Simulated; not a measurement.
# HRu20 slab: levels of theory, part 2 of 2

Aim: for HRu20 slab, compare levels of theory; the runs are relaxing the atoms, phonons and single point.

DFT PBE, scalar-relativistic, plane waves, PAW, and further levels as typed in the inputs.

## Step 3: Phonons

It takes the final geometry of step 2.

Input file input.yaml:

```yaml
crystal:
  lattice:
    - [5.412, 0.0, 0.0]
    - [2.706, 4.6869294853, 0.0]
    - [0.0, 0.0, 24.564]
  atoms:
    - { symbol: Ru, position: [0.0, 0.0, 0.3256798567] }
    - { symbol: Ru, position: [0.5, 0.0, 0.3256798567] }
    - { symbol: Ru, position: [0.0, 0.5, 0.3256798567] }
    - { symbol: Ru, position: [0.5, 0.5, 0.3256798567] }
    - { symbol: Ru, position: [-0.1666666667, 0.3333333333, 0.4128399284] }
    - { symbol: Ru, position: [0.3333333333, 0.3333333333, 0.4128399284] }
    - { symbol: Ru, position: [-0.1666666667, 0.8333333333, 0.4128399284] }
    - { symbol: Ru, position: [0.3333333333, 0.8333333333, 0.4128399284] }
    - { symbol: Ru, position: [0.0, 0.0, 0.5] }
    - { symbol: Ru, position: [0.5, 0.0, 0.5] }
    - { symbol: Ru, position: [0.0, 0.5, 0.5] }
    - { symbol: Ru, position: [0.5, 0.5, 0.5] }
    - { symbol: Ru, position: [-0.166736402, 0.333368201, 0.5883623325] }
    - { symbol: Ru, position: [0.333368201, 0.333368201, 0.5883623325] }
    - { symbol: Ru, position: [-0.1666666667, 0.8333333333, 0.5869346102] }
    - { symbol: Ru, position: [0.333368201, 0.833263598, 0.5883623325] }
    - { symbol: Ru, position: [-0.0017748899, -0.0017748899, 0.6732873785] }
    - { symbol: Ru, position: [0.5035497799, -0.0017748899, 0.6732873785] }
    - { symbol: Ru, position: [-0.0017748899, 0.5035497799, 0.6732873785] }
    - { symbol: Ru, position: [0.5, 0.5, 0.6724778544] }
    - { symbol: H, position: [0.1666666667, 0.1666666667, 0.7163215303] }
scf:
  occupations: { method: gaussian, width: 0.1 }
output: {}
hamiltonian:
  xc: pbe
kpoints:
  mp_grid: { grid: [8, 8, 1] }
efield:
  axis: 3
  dipole_correction: true
phonons:
  method: fd
  supercell: [1, 1, 1]
  amplitude: 0.015
  rigid_motions: translations
  displaced_sites: [20]
```

Run with:

```console
$ dft run input.yaml --threads 4 --pin off --max-ram 12288MiB --backend cpu --events-out ev --progress --plain --runs-dir out
```

The program printed, cut to the lines that bear on the results:

```text
Warning: RAYON_NUM_THREADS=4 ignored (pool sized by the plan → 4); use --threads N
[...]
Pseudopotentials: kind: paw
Pseudopotential: Ru, paw, valence charge 16, recommended cutoff 420 eV (normal), Ru.paw
Pseudopotential: H, paw, valence charge 1, recommended cutoff 420 eV (normal), H.paw
Functional definition: PBE
[...]
Crystal: 21 atoms, lattice volume = 623.082 Å³
Basis set: ecut = 420 eV, 12125 PW (Γ), exchange–correlation on 80×80×360 points (8 copies of the dense FFT grid, shifted against one another)
Bands: 193, of which v1, the nominal top of the filled ones, is band 161 counted from 1 (160 counted from 0)
Symmetry: 6 space group operations
k-points: 10 of 64 (time reversal used)
[...]
--- Phonons: 2 displaced members + reference (amplitude 0.015 Å, Σ member SCF iterations 14) ---
  symmetry images taken by strict's conditions (phonons.symmetry_images: auto; settled by no image being taken that strict refuses)
  force constants formed among 1 of 21 sites (H 20); the other 20 at rest. The modes move the named sites alone.
  the frequencies, the zero-point energy and the sums are of the block with the acoustic sum rule laid on its rows. Row sums over every site: 5.1e-5 eV/Å² at the most
  transpose residual: 5.8e-16 eV/Å²
  largest component of a force at the reference: 3.6e-3 eV/Å on a named site, 7.0e-1 eV/Å on a site at rest
  frequencies among the named sites at Γ of the cell (cm⁻¹): 800.41 800.41 1106.26
  unstable modes among the named sites: 0
  frequencies as built, with no sum rule (cm⁻¹): 800.42 800.42 1106.27
  zero-point energy: 0.167818 eV/cell   skipped modes (ω ≤ 0): 0
  not written: the harmonic force-constant file, the file of eigenvectors (these modes' are written with the force constants), the density of states and the dispersion, which are of every site
```

Run time: 3 min. Hardware: 4 threads of Arm Neoverse V2, shared host; peak memory 3.6 GiB.

## Step 4: Single point: RPBE

It takes the final geometry of step 2.

input.yaml: that of step 3 with these lines changed.

```diff
@@ -29,5 +29,6 @@
   occupations: { method: gaussian, width: 0.1 }
-output: {}
+output:
+  forces: true
 hamiltonian:
-  xc: pbe
+  xc: rpbe
 kpoints:
@@ -37,7 +38 @@
   dipole_correction: true
-phonons:
-  method: fd
-  supercell: [1, 1, 1]
-  amplitude: 0.015
-  rigid_motions: translations
-  displaced_sites: [20]
```

Run with:

```console
$ dft run input.yaml --threads 4 --pin off --max-ram 12288MiB --backend cpu --events-out ev --progress --plain --runs-dir out
```

The program printed, cut to the lines that bear on the results:

```text
Warning: RAYON_NUM_THREADS=4 ignored (pool sized by the plan → 4); use --threads N
[...]
[... 3 set-up lines as earlier in the session ...]
Functional definition: RPBE
[...]
Crystal: 21 atoms, lattice volume = 623.082 Å³
Basis set: ecut = 420 eV, 12125 PW (Γ), exchange–correlation on 80×80×360 points (8 copies of the dense FFT grid, shifted against one another)
Bands: 193, of which v1, the nominal top of the filled ones, is band 161 counted from 1 (160 counted from 0)
[... 2 set-up lines as earlier in the session ...]
k-points: 10 of 64 (time reversal used)
[...]
SCF converged after 9 iterations
Free energy (F): -117728.310990 eV
[...]
E sigma→0 (E₀):  -117728.247035 eV
Entropy (-TS):   -0.127911 eV (-6.091 meV/atom)
Fermi energy:    7.653460 eV
Dipole field:    D = 0.000192 V/Å  (p = 0.000660 e·Å, saw-weighted, corrected)
Work function:   Φ+ = 4.8252 eV   Φ− = 4.8299 eV
Levels:          The Fermi level and band energies are counted from a zero that moves with the ramp; work functions are not
[...]
--- Forces (eV/Å), atoms counted from 1 ---
  atom   1  Ru    -0.01226834    -0.00708313     0.39147318
  atom   2  Ru     0.01226834    -0.00708313     0.39147318
  atom   3  Ru     0.00000000     0.01416626     0.39147318
  atom   4  Ru     0.00000000    -0.00000000     0.43784690
  atom   5  Ru     0.02718482    -0.01569516    -0.65580188
  atom   6  Ru    -0.02718482    -0.01569516    -0.65580188
  atom   7  Ru    -0.00000000     0.00000000    -0.69907326
  atom   8  Ru    -0.00000000     0.03139032    -0.65580188
[...]
```

It took 30 s on 4 threads of Arm Neoverse V2, shared host; peak memory 2.6 GiB.

## Step 5: Single point: PBE+D3(BJ)

It takes the final geometry of step 2.

input.yaml: that of step 4 with these lines changed.

```diff
@@ -32,3 +32,4 @@
 hamiltonian:
-  xc: rpbe
+  xc: pbe
+  dispersion: d3bj
 kpoints:
```

Run with:

```console
$ dft run input.yaml --threads 4 --pin off --max-ram 12288MiB --backend cpu --events-out ev --progress --plain --runs-dir out
```

The program printed, cut to the lines that bear on the results:

```text
Warning: RAYON_NUM_THREADS=4 ignored (pool sized by the plan → 4); use --threads N
[...]
[... 4 set-up lines as earlier in the session ...]
[...]
Crystal: 21 atoms, lattice volume = 623.082 Å³
Basis set: ecut = 420 eV, 12125 PW (Γ), exchange–correlation on 80×80×360 points (8 copies of the dense FFT grid, shifted against one another)
Bands: 193, of which v1, the nominal top of the filled ones, is band 161 counted from 1 (160 counted from 0)
[... 2 set-up lines as earlier in the session ...]
k-points: 10 of 64 (time reversal used)
[...]
SCF converged after 9 iterations
Free energy (F): -117591.703296 eV
[...]
E sigma→0 (E₀):  -117591.638629 eV
Entropy (-TS):   -0.129334 eV (-6.159 meV/atom)
Fermi energy:    7.527116 eV
Dipole field:    D = 0.000712 V/Å  (p = 0.002453 e·Å, saw-weighted, corrected)
Work function:   Φ+ = 4.9836 eV   Φ− = 5.0010 eV
Levels:          The Fermi level and band energies are counted from a zero that moves with the ramp; work functions are not
[...]
--- Forces (eV/Å), atoms counted from 1 ---
  atom   1  Ru    -0.01283036    -0.00740761     0.73859756
  atom   2  Ru     0.01283036    -0.00740761     0.73859756
  atom   3  Ru     0.00000000     0.01481522     0.73859756
  atom   4  Ru     0.00000000    -0.00000000     0.78233344
  atom   5  Ru     0.02712000    -0.01565774    -0.56107719
  atom   6  Ru    -0.02712000    -0.01565774    -0.56107719
  atom   7  Ru    -0.00000000     0.00000000    -0.60634859
  atom   8  Ru    -0.00000000     0.03131548    -0.56107719
[...]
```

Wall time 30 s (4 threads of Arm Neoverse V2, shared host); peak memory 2.6 GiB.

## Step 6: Single point: r2SCAN

It takes the final geometry of step 2.

input.yaml: that of step 5 with these lines changed.

```diff
@@ -32,4 +32,3 @@
 hamiltonian:
-  xc: pbe
-  dispersion: d3bj
+  xc: r2scan
 kpoints:
```

Run with:

```console
$ dft run input.yaml --threads 4 --pin off --max-ram 12288MiB --backend cpu --events-out ev --progress --plain --runs-dir out
```

The program printed, cut to the lines that bear on the results:

```text
Warning: RAYON_NUM_THREADS=4 ignored (pool sized by the plan → 4); use --threads N
[...]
[... 1 set-up line as earlier in the session ...]
Pseudopotential: Ru, paw, valence charge 16, recommended cutoff 500 eV (meta_gga), Ru.paw
Pseudopotential: H, paw, valence charge 1, recommended cutoff 500 eV (meta_gga), H.paw
Functional definition: r2SCAN
[...]
Crystal: 21 atoms, lattice volume = 623.082 Å³
Basis set: ecut = 500 eV, 15665 PW (Γ), exchange–correlation on 160×160×720 points (64 copies of the dense FFT grid, shifted against one another)
Bands: 193, of which v1, the nominal top of the filled ones, is band 161 counted from 1 (160 counted from 0)
[... 2 set-up lines as earlier in the session ...]
k-points: 10 of 64 (time reversal used)
[...]
SCF converged after 9 iterations
Free energy (F): -117821.497751 eV
[...]
E sigma→0 (E₀):  -117821.437186 eV
Entropy (-TS):   -0.121131 eV (-5.768 meV/atom)
Fermi energy:    7.461792 eV
Dipole field:    D = 0.000373 V/Å  (p = 0.001284 e·Å, saw-weighted, corrected)
Work function:   Φ+ = 4.9985 eV   Φ− = 5.0076 eV
Levels:          The Fermi level and band energies are counted from a zero that moves with the ramp; work functions are not
[...]
--- Forces (eV/Å), atoms counted from 1 ---
  atom   1  Ru    -0.01037087    -0.00598763     0.89175661
  atom   2  Ru     0.01037087    -0.00598763     0.89175661
  atom   3  Ru     0.00000000     0.01197525     0.89175661
  atom   4  Ru     0.00000000    -0.00000000     0.94242635
  atom   5  Ru     0.02897310    -0.01672763    -0.69166057
  atom   6  Ru    -0.02897310    -0.01672763    -0.69166057
  atom   7  Ru    -0.00000000     0.00000000    -0.72935963
  atom   8  Ru    -0.00000000     0.03345525    -0.69166057
[...]
```

Wall time 60 s (4 threads of Arm Neoverse V2, shared host); peak memory 3.8 GiB.

## Step 7: Single point: r2SCAN+rVV10

It takes the final geometry of step 2.

input.yaml: that of step 6 with these lines changed.

```diff
@@ -33,2 +33,3 @@
   xc: r2scan
+  dispersion: rvv10
 kpoints:
```

Run with:

```console
$ dft run input.yaml --threads 4 --pin off --max-ram 12288MiB --backend cpu --events-out ev --progress --plain --runs-dir out
```

The program printed, cut to the lines that bear on the results:

```text
[...]
SCF converged after 10 iterations
Free energy (F): -117789.950875 eV
[...]
E sigma→0 (E₀):  -117789.889675 eV
Entropy (-TS):   -0.122400 eV (-5.829 meV/atom)
Fermi energy:    7.410320 eV
Dipole field:    D = 0.000869 V/Å  (p = 0.002991 e·Å, saw-weighted, corrected)
Work function:   Φ+ = 5.0857 eV   Φ− = 5.1070 eV
Levels:          The Fermi level and band energies are counted from a zero that moves with the ramp; work functions are not
[...]
--- Forces (eV/Å), atoms counted from 1 ---
  atom   1  Ru    -0.01047095    -0.00604541     0.96476936
  atom   2  Ru     0.01047095    -0.00604541     0.96476936
  atom   3  Ru     0.00000000     0.01209082     0.96476936
  atom   4  Ru     0.00000000    -0.00000000     1.01265133
  atom   5  Ru     0.02886725    -0.01666651    -0.67263586
  atom   6  Ru    -0.02886725    -0.01666651    -0.67263586
  atom   7  Ru    -0.00000000     0.00000000    -0.71049563
  atom   8  Ru    -0.00000000     0.03333303    -0.67263586
[...]
```

It took 76 s on 4 threads of Arm Neoverse V2, shared host; peak memory 4.4 GiB.

## Step 8: Results

The summary covers parts 1 to 2.

| step | level | energy (eV) | gap on the mesh (eV) | time |
| --- | --- | --- | --- | --- |
| 2 | PBE | -117581.755 | 0.00 | 2.4 min |
| 4 | RPBE | -117728.247 | n/a | 30 s |
| 5 | PBE+D3(BJ) | -117591.639 | n/a | 30 s |
| 6 | r2SCAN | -117821.437 | n/a | 60 s |
| 7 | r2SCAN+rVV10 | -117789.890 | n/a | 76 s |

Totals of different systems or levels have different zeros; only balanced differences at one level mean anything.

| quantity | value |
| --- | --- |
| local modes (step 3) | 800, 800, 1106 cm⁻¹ |

**Reading.** The modes of step 3 move 1 of the 21 atoms alone, the rest held, so they are local, harmonic estimates and the soft ones are least sound.
